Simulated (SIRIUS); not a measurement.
# MoP (Fm-3m) in SIRIUS: reference runs

How does MoP come out in PBE? The cell is run as given.

Program: SIRIUS 7.12.0. These are calculated values, not measurements. Logs are shortened: lines on timing, memory, paths and dates and some standing lists are left out, and cuts for length are marked. The log counts tension as positive stress, the text compression.

## (1) The structure

It takes space group Fm-3m (No. 225, cubic). The conventional cell has a = 5.305 Å, b = 5.305 Å, c = 5.305 Å, α = 90.00°, β = 90.00°, γ = 90.00°. Around Mo (site symmetry m-3m) lie 6 P at 2.65 Å. Around P (site symmetry m-3m) lie 6 Mo at 2.65 Å.

The cell was built by a generator and needn't be a form met in nature.

## (2) Single point, PBE

The input, sirius.json:

```json
{
  "control": {
    "processing_unit": "cpu",
    "std_evp_solver_name": "lapack",
    "gen_evp_solver_name": "lapack",
    "verbosity": 2,
    "print_forces": true,
    "ortho_rf": true,
    "use_second_variation": true,
    "rmt_max": 3.0,
    "num_bands_to_print": 23,
    "save_wf": true
  },
  "parameters": {
    "electronic_structure_method": "full_potential_lapwlo",
    "xc_functionals": ["XC_GGA_X_PBE", "XC_GGA_C_PBE"],
    "core_relativity": "dirac",
    "valence_relativity": "iora",
    "num_fv_states": 23,
    "smearing": "fermi_dirac",
    "smearing_width": 0.0018374661,
    "pw_cutoff": 20,
    "gk_cutoff": 3.46,
    "lmax_apw": 10,
    "lmax_rho": 8,
    "lmax_pot": 8,
    "num_mag_dims": 0,
    "auto_rmt": 0,
    "ngridk": [9, 9, 9],
    "shiftk": [0, 0, 0],
    "num_dft_iter": 80,
    "energy_tol": 1e-07,
    "density_tol": 1e-05,
    "use_symmetry": true
  },
  "settings": {"tol_ne": 1e-10},
  "iterative_solver": {"type": "exact"},
  "mixer": {"type": "anderson", "beta": 0.5, "max_history": 8},
  "unit_cell": {
    "lattice_vectors": [[0.0, 5.0127992388, 5.0127992388], [5.0127992388, 0.0, 5.0127992388], [5.0127992388, 5.0127992388, 0.0]],
    "atom_types": ["Mo", "P"],
    "atom_files": {"Mo": "Mo.json", "P": "P.json"},
    "atoms": {"Mo": [[0.5, 0.5, 0.5]], "P": [[0.0, 0.0, 0.0]]}
  }
}
```

The input, Mo.json:

```json
{
  "name": "molybdenum",
  "symbol": "Mo",
  "number": 42,
  "mass": 95.96,
  "rmin": 1e-06,
  "rmt": 2.54,
  "nrmt": 800,
  "rinf": 17.03,
  "core": "1s2s2p3s3p3d",
  "valence": [
    {"basis": [{"enu": 0.1, "dme": 0, "n": 0, "auto": 0}, {"enu": 0.1, "dme": 1, "n": 0, "auto": 0}]},
    {"l": 0, "n": 1, "basis": [{"enu": 0.2, "dme": 0, "n": 0, "auto": 0}]},
    {"l": 1, "n": 2, "basis": [{"enu": 0.2, "dme": 0, "n": 0, "auto": 0}]},
    {"l": 2, "n": 3, "basis": [{"enu": 0.2, "dme": 0, "n": 0, "auto": 0}]},
    {"l": 3, "n": 4, "basis": [{"enu": 0.2, "dme": 0, "n": 0, "auto": 0}]}
  ],
  "lo": [
    {"l": 0, "basis": [{"enu": 0.2, "dme": 0, "n": 0, "auto": 0}, {"enu": 0.2, "dme": 1, "n": 0, "auto": 0}]},
    {
      "l": 0,
      "basis": [{"enu": -2.0159, "dme": 0, "n": 4, "auto": 1}, {"enu": -2.0159, "dme": 1, "n": 4, "auto": 1}]
    },
    {"l": 0, "basis": [{"enu": -2.0159, "dme": 1, "n": 4, "auto": 1}, {"enu": 0.2, "dme": 0, "n": 0, "auto": 0}]},
    {"l": 0, "basis": [{"enu": 0.2, "dme": 0, "n": 0, "auto": 0}, {"enu": 2.68, "dme": 0, "n": 0, "auto": 0}]},
    {"l": 1, "basis": [{"enu": 0.2, "dme": 0, "n": 0, "auto": 0}, {"enu": 0.2, "dme": 1, "n": 0, "auto": 0}]},
    {
      "l": 1,
      "basis": [{"enu": -1.0713, "dme": 0, "n": 4, "auto": 1}, {"enu": -1.0713, "dme": 1, "n": 4, "auto": 1}]
    },
    {"l": 1, "basis": [{"enu": -1.0713, "dme": 1, "n": 4, "auto": 1}, {"enu": 0.2, "dme": 0, "n": 0, "auto": 0}]},
    {"l": 1, "basis": [{"enu": 0.2, "dme": 0, "n": 0, "auto": 0}, {"enu": 3.052, "dme": 0, "n": 0, "auto": 0}]},
    {"l": 2, "basis": [{"enu": 0.2, "dme": 0, "n": 0, "auto": 0}, {"enu": 0.2, "dme": 1, "n": 0, "auto": 0}]},
    {"l": 2, "basis": [{"enu": 0.2, "dme": 1, "n": 0, "auto": 0}, {"enu": 0.2, "dme": 2, "n": 0, "auto": 0}]},
    {"l": 2, "basis": [{"enu": 0.2, "dme": 0, "n": 0, "auto": 0}, {"enu": 2.618, "dme": 0, "n": 0, "auto": 0}]},
    {"l": 3, "basis": [{"enu": 0.2, "dme": 0, "n": 0, "auto": 0}, {"enu": 0.2, "dme": 1, "n": 0, "auto": 0}]},
    {"l": 3, "basis": [{"enu": 0.2, "dme": 0, "n": 0, "auto": 0}, {"enu": 2.897, "dme": 0, "n": 0, "auto": 0}]}
  ],
  "free_atom": [... radial grid and density of the free atom, the start of the SCF ...]
}
```

The input, P.json:

```json
{
  "name": "phosphorus",
  "symbol": "P",
  "number": 15,
  "mass": 30.973762,
  "rmin": 1e-06,
  "rmt": 2.29,
  "nrmt": 800,
  "rinf": 15.16,
  "core": "1s",
  "valence": [
    {"basis": [{"enu": 0.1, "dme": 0, "n": 0, "auto": 0}, {"enu": 0.1, "dme": 1, "n": 0, "auto": 0}]},
    {"l": 0, "n": 1, "basis": [{"enu": 0.0955, "dme": 0, "n": 0, "auto": 0}]},
    {"l": 1, "n": 2, "basis": [{"enu": 0.2, "dme": 0, "n": 0, "auto": 0}]},
    {"l": 2, "n": 3, "basis": [{"enu": 0.2, "dme": 0, "n": 0, "auto": 0}]},
    {"l": 3, "n": 4, "basis": [{"enu": 0.2, "dme": 0, "n": 0, "auto": 0}]}
  ],
  "lo": [
    {
      "l": 0,
      "basis": [{"enu": 0.0955, "dme": 0, "n": 0, "auto": 0}, {"enu": 0.0955, "dme": 1, "n": 0, "auto": 0}]
    },
    {
      "l": 0,
      "basis": [{"enu": 0.0955, "dme": 1, "n": 0, "auto": 0}, {"enu": 0.0955, "dme": 2, "n": 0, "auto": 0}]
    },
    {
      "l": 0,
      "basis": [{"enu": -5.9506, "dme": 0, "n": 2, "auto": 1}, {"enu": -5.9506, "dme": 1, "n": 2, "auto": 1}]
    },
    {
      "l": 0,
      "basis": [{"enu": 0.0955, "dme": 0, "n": 0, "auto": 0}, {"enu": 2.3838, "dme": 0, "n": 0, "auto": 0}]
    },
    {"l": 1, "basis": [{"enu": 0.2, "dme": 0, "n": 0, "auto": 0}, {"enu": 0.2, "dme": 1, "n": 0, "auto": 0}]},
    {
      "l": 1,
      "basis": [{"enu": -4.1688, "dme": 0, "n": 2, "auto": 1}, {"enu": -4.1688, "dme": 1, "n": 2, "auto": 1}]
    },
    {"l": 1, "basis": [{"enu": -4.1688, "dme": 1, "n": 2, "auto": 1}, {"enu": 0.2, "dme": 0, "n": 0, "auto": 0}]},
    {"l": 1, "basis": [{"enu": 0.2, "dme": 0, "n": 0, "auto": 0}, {"enu": 3.7087, "dme": 0, "n": 0, "auto": 0}]},
    {"l": 2, "basis": [{"enu": 0.2, "dme": 0, "n": 0, "auto": 0}, {"enu": 0.2, "dme": 1, "n": 0, "auto": 0}]},
    {"l": 2, "basis": [{"enu": 0.2, "dme": 1, "n": 0, "auto": 0}, {"enu": 0.2, "dme": 2, "n": 0, "auto": 0}]},
    {"l": 2, "basis": [{"enu": 0.2, "dme": 0, "n": 0, "auto": 0}, {"enu": 3.1748, "dme": 0, "n": 0, "auto": 0}]},
    {"l": 3, "basis": [{"enu": 0.2, "dme": 0, "n": 0, "auto": 0}, {"enu": 0.2, "dme": 1, "n": 0, "auto": 0}]}
  ],
  "free_atom": [... radial grid and density of the free atom, the start of the SCF ...]
}
```

The input, sirius_start.json:

```json
{
  "control": {
    "processing_unit": "cpu",
    "std_evp_solver_name": "lapack",
    "gen_evp_solver_name": "lapack",
    "verbosity": 1,
    "print_forces": false,
    "ortho_rf": true,
    "use_second_variation": true,
    "rmt_max": 3.0,
    "num_bands_to_print": 23,
    "save_wf": false
  },
  "parameters": {
    "electronic_structure_method": "full_potential_lapwlo",
    "xc_functionals": ["XC_LDA_X", "XC_LDA_C_PW"],
    "core_relativity": "dirac",
    "valence_relativity": "iora",
    "num_fv_states": 23,
    "smearing": "fermi_dirac",
    "smearing_width": 0.0055123983,
    "pw_cutoff": 20,
    "gk_cutoff": 2.77,
    "lmax_apw": 10,
    "lmax_rho": 8,
    "lmax_pot": 8,
    "num_mag_dims": 0,
    "auto_rmt": 0,
    "ngridk": [4, 4, 4],
    "shiftk": [0, 0, 0],
    "num_dft_iter": 30,
    "energy_tol": 0.01,
    "density_tol": 0.05,
    "use_symmetry": true
  },
  "settings": {"tol_ne": 1e-10},
  "iterative_solver": {"type": "exact"},
  "mixer": {"type": "anderson", "beta": 0.5, "max_history": 8},
  "unit_cell": {
    "lattice_vectors": [[0.0, 5.0127992388, 5.0127992388], [5.0127992388, 0.0, 5.0127992388], [5.0127992388, 5.0127992388, 0.0]],
    "atom_types": ["Mo", "P"],
    "atom_files": {"Mo": "Mo.json", "P": "P.json"},
    "atoms": {"Mo": [[0.5, 0.5, 0.5]], "P": [[0.0, 0.0, 0.0]]}
  }
}
```

Potentials or basis: all-electron FP-LAPW, apw+lo standard.

The run is started by

```
$ OMP_NUM_THREADS=1 sirius.scf --input=sirius_start.json --output=start.json
$ OMP_NUM_THREADS=1 sirius.scf --input=sirius.json --output=output.json --task=1
```

The log of the run:

```text
[info] SIRIUS version : 7.12.0
[info] number of MPI ranks           : 1
[info] MPI grid                      : 1 1
[info] maximum number of OMP threads : 1
[fft] FFT context for density and potential
[fft] =====================================
[fft]   plane wave cutoff                     : 20
[fft]   grid size                             : 48 48 48   total : 110592
[fft]   grid limits                           : -23 24   -23 24   -23 24
[fft]   number of G-vectors within the cutoff : 34015
[fft]   number of G-shells                    : 915
[fft] FFT context for coarse grid
[fft] =====================================
[fft]   plane wave cutoff                     : 6.92
[fft]   grid size                             : 18 18 18   total : 5832
[fft]   grid limits                           : -8 9   -8 9   -8 9
[fft]   number of G-vectors within the cutoff : 1411
[fft]   number of G-shells                    : 57
[unit cell] lattice vectors
[unit cell]   a1 :       0.0000000000      5.0127992388      5.0127992388
[unit cell]   a2 :       5.0127992388      0.0000000000      5.0127992388
[unit cell]   a3 :       5.0127992388      5.0127992388      0.0000000000
[unit cell] reciprocal lattice vectors
[unit cell]   b1 :      -0.6267142377      0.6267142377      0.6267142377
[unit cell]   b2 :       0.6267142377     -0.6267142377      0.6267142377
[unit cell]   b3 :       0.6267142377      0.6267142377     -0.6267142377
[unit cell] unit cell volume :       251.92480463 [a.u.^3]
[unit cell] 1/sqrt(omega)    :         0.06300348
[unit cell] MT volume        :       118.94510866 (47.21%)
[unit cell] IT volume        :       132.97969597 (52.79%)
[unit cell] number of atom types : 2
[unit cell] type id : 0 symbol : Mo mt_radius :   2.540000 num_atoms : 1
[unit cell] type id : 1 symbol :  P mt_radius :   2.290000 num_atoms : 1
[unit cell] total number of atoms : 2
[unit cell] number of symmetry classes : 2
[unit cell] atom id  type id  class id             position                      vector_field
[unit cell] ------------------------------------------------------------------------------------------
[unit cell]      0        0        0      0.50000   0.50000   0.50000      0.00000   0.00000   0.00000
[... 365 lines left out ...]
[diagonalize] ik:   32   -5.925947   -4.106951   -4.106951   -4.106951   -1.961571   -1.010330   -1.009115   -1.008935   -0.102809    0.120450    0.162313    0.176293    0.247552    0.300526    0.315107    0.318271    0.359901    0.456092    0.614232    0.644604    0.744926    0.749356    0.805700
[diagonalize] ik:   33   -5.925947   -4.106951   -4.106951   -4.106951   -1.961566   -1.010112   -1.009499   -1.008883   -0.097591    0.128550    0.134451    0.162653    0.263297    0.307128    0.320191    0.330142    0.345365    0.503345    0.601176    0.622634    0.695149    0.743401    0.817997
[diagonalize] ik:   34   -5.925947   -4.106951   -4.106951   -4.106951   -1.961568   -1.009953   -1.009581   -1.008919   -0.095690    0.121188    0.140483    0.148133    0.286325    0.298090    0.319044    0.323394    0.353919    0.557316    0.585335    0.598579    0.652531    0.745483    0.814702
[generate_core_charge_density] atom class : 0
[generate_core_charge_density]   n,l,k : 1 0 1  energy :        -727.75383612
[generate_core_charge_density]   n,l,k : 2 0 1  energy :        -102.43028159
[generate_core_charge_density]   n,l,k : 2 1 1  energy :         -94.19776005
[generate_core_charge_density]   n,l,k : 2 1 2  energy :         -90.28134016
[generate_core_charge_density]   n,l,k : 3 0 1  energy :         -17.10972056
[generate_core_charge_density]   n,l,k : 3 1 1  energy :         -13.97730036
[generate_core_charge_density]   n,l,k : 3 1 2  energy :         -13.33236960
[generate_core_charge_density]   n,l,k : 3 2 2  energy :          -7.79670319
[generate_core_charge_density]   n,l,k : 3 2 3  energy :          -7.67458252
[generate_core_charge_density] atom class : 1
[generate_core_charge_density]   n,l,k : 1 0 1  energy :         -76.13407684
[... 23 lines left out ...]
[find] valence_eval_sum               :     -44.78105322
[find] core_eval_sum                  :   -2554.77329410
[find] kinetic energy                 :    4540.89130500
[find] enuc                           :   -5311.00922675
[find] <rho|V^{XC}>                   :    -191.35252070
[find] <rho|E^{XC}>                   :    -147.00129694
[find] <mag|B^{XC}>                   :       0.00000000
[find] <rho|V^{H}>                    :   -6949.09313162
[find] smearing (-TS)                 :      -0.00109753
[find] SCF correction                 :       0.00006423
[find] Total energy                   :   -4391.66572027 (Ha),   -8783.33144054 (Ry)
[find] Free energy (E-TS)             :   -4391.66681780 (Ha),   -8783.33363561 (Ry)
[find] band gap (eV)                  :       0.00000000
[find] Efermi                         :       0.30013488
[find] iteration : 7, RMS (target) : 6.2819e-06 (1.0000e-05) , energy difference (target) : 9.4115e-09 (1.0000e-07)
[find] converged after 8 SCF iterations!
[find] Charges and magnetic moments
[find] --------------------------------------------------------------------------------
[find] atom      charge    core leakage
[find] --------------------------------------------------------------------------------
[find]    0   40.083130    4.853826e-07
[find]    1   13.587330    0.000000e+00
[find] total core leakage    : 4.85382618e-07
[find] interstitial charge   : 3.329538
[find] total charge          : 56.999998
[find] Energy
[find] --------------------------------------------------------------------------------
[find] valence_eval_sum               :     -44.78105322
[find] core_eval_sum                  :   -2554.77329410
[find] kinetic energy                 :    4540.89130500
[find] enuc                           :   -5311.00922675
[find] <rho|V^{XC}>                   :    -191.35252070
[find] <rho|E^{XC}>                   :    -147.00129694
[find] <mag|B^{XC}>                   :       0.00000000
[find] <rho|V^{H}>                    :   -6949.09313162
[find] smearing (-TS)                 :      -0.00109753
[find] SCF correction                 :       0.00006423
[find] Total energy                   :   -4391.66572027 (Ha),   -8783.33144054 (Ry)
[find] Free energy (E-TS)             :   -4391.66681780 (Ha),   -8783.33363561 (Ry)
[find] band gap (eV)                  :       0.00000000
[find] Efermi                         :       0.30013488
[ground_state]
[ground_state] ==== total Forces in Ha/bohr =====
[ground_state] atom:    0, force:       0.0000000      0.0000000      0.0000000
[ground_state] atom:    1, force:       0.0000000      0.0000000      0.0000000
[ground_state] ==== contribution from density =====
[ground_state] atom:    0, force:       0.0000000      0.0000000      0.0000000
[ground_state] atom:    1, force:       0.0000000      0.0000000      0.0000000
[ground_state] ==== contribution from Hartree potential =====
[ground_state] atom:    0, force:       0.0000000      0.0000000      0.0000000
[ground_state] atom:    1, force:       0.0000000      0.0000000      0.0000000
[ground_state] ==== contribution from IBS =====
[ground_state] atom:    0, force:       0.0000000      0.0000000      0.0000000
[ground_state] atom:    1, force:       0.0000000      0.0000000      0.0000000
```

Run time: 52 s. Hardware: 1 thread of Arm Neoverse V1, shared host; peak memory 0.41 GiB.

What came out:

```yaml
Free_energy: -119503.3420 eV
Band_gap_on_the_k_mesh: none (metal or under the smearing width)
All_electrons_inside_the_program's_atomic_spheres: Mo 40.08; P 13.59 (radii Mo 2.54, P 2.29 bohr)
```
